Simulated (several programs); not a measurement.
# What each method gives for SnClI (Janus 1T monolayer)

A free-standing Janus 1T monolayer of SnClI, relaxed with r2SCAN in the unnamed code, was computed with several methods. The sheet's in-plane cell has a = 4.401 Å, b = 4.401 Å (γ = 120.0°), and its outermost atoms lie 3.29 Å apart along the normal. Sn has 3 Cl at 2.88 Å and 3 I at 3.19 Å; Cl has 3 Sn at 2.88 Å; I has 3 Sn at 3.19 Å. No spin polarisation and no zero-point or thermal motion; the cell was built from a prototype and may be hypothetical.

```cif
data_structure
_symmetry_space_group_name_H-M 'P 1'
_symmetry_Int_Tables_number 1
_cell_length_a 4.4007
_cell_length_b 4.4007
_cell_length_c 29.9974
_cell_angle_alpha 90.000
_cell_angle_beta 90.000
_cell_angle_gamma 120.000
_cell_volume 503.10
loop_
_atom_site_label
_atom_site_type_symbol
_atom_site_fract_x
_atom_site_fract_y
_atom_site_fract_z
_atom_site_occupancy
Sn1 Sn 0.00000 0.00000 0.30633 1
Cl1 Cl 0.33333 0.66667 0.35172 1
I1 I 0.66667 0.33333 0.24203 1
```
Periodic in the plane only; c spans the vacuum.

Gaps and times are for a single point on this cell. Times are rough, from shared hosts (Arm Neoverse V1; Arm Neoverse V2), and each method has its own mesh and cell size. PM6 (MOPAC), PM7 (MOPAC), GFN1-xTB (tblite), GFN2-xTB (tblite) treat a cluster of cells at its zone centre, which samples few k points: where these miss a band edge, the gap comes out too large for that reason alone. Gaps from k meshes are read at a limited set of points (mesh, symmetry points, PBE's band edges), so each method's own least gap may be somewhat smaller. xTB and the PM methods were fitted mostly to molecules, and can miss a solid's gap by electronvolts. Minimal bases can be far off for gaps. Times of the plane-wave rungs are withheld (a dash), since they come from other jobs, hosts and meshes; the meshes of hybrids and Hartree-Fock don't converge their gaps to the digits shown. GLLB-SC's gap includes the derivative discontinuity. d marks a direct gap, i an indirect one (no mark: not told apart), a dash a value that wasn't computed or didn't pass its checks.

```json
{"method": "GFN1-xTB (tblite)", "kind": "tight binding", "gap (eV)": "4.55", "atoms computed": "cluster", "processor time": "–"}
{"method": "PM7 (MOPAC)", "kind": "semi-empirical", "gap (eV)": "7.58", "atoms computed": "cluster", "processor time": "–"}
{"method": "GFN2-xTB (tblite)", "kind": "tight binding", "gap (eV)": "5.39", "atoms computed": "cluster", "processor time": "–"}
{"method": "PM6 (MOPAC)", "kind": "semi-empirical", "gap (eV)": "5.98", "atoms computed": "cluster", "processor time": "–"}
{"method": "PBE/single zeta (GPAW)", "kind": "small basis", "gap (eV)": "2.23 i", "atoms computed": "3", "processor time": "–"}
{"method": "light PBE (260 eV, its own mesh)", "kind": "light plane-wave", "gap (eV)": "2.40 i", "atoms computed": "3", "processor time": "6.1 s"}
{"method": "LDA", "kind": "semilocal", "gap (eV)": "2.26 i", "atoms computed": "3", "processor time": "–"}
{"method": "PBE", "kind": "semilocal", "gap (eV)": "2.39 i", "atoms computed": "3", "processor time": "–"}
{"method": "r2SCAN", "kind": "semilocal", "gap (eV)": "2.71 i", "atoms computed": "3", "processor time": "–"}
{"method": "PBE+SOC", "kind": "semilocal", "gap (eV)": "2.20 i", "atoms computed": "3", "processor time": "–"}
{"method": "GLLB-SC (GPAW)", "kind": "model potential", "gap (eV)": "4.01", "atoms computed": "3", "processor time": "–"}
{"method": "PBE0", "kind": "hybrid", "gap (eV)": "3.82 i", "atoms computed": "3", "processor time": "–"}
{"method": "HSE06", "kind": "hybrid", "gap (eV)": "3.14 i", "atoms computed": "3", "processor time": "–"}
{"method": "LC-ωPBE", "kind": "hybrid", "gap (eV)": "7.66 i", "atoms computed": "3", "processor time": "–"}
```

Against HSE06 (3.14 eV) the nearest gap at the points sampled is that of r2SCAN (-0.43 eV) and the farthest that of LC-ωPBE (+4.53 eV). HSE06 is only a yardstick of convenience, and nearness to it can be luck.

Only the rows marked +SOC include spin-orbit coupling.
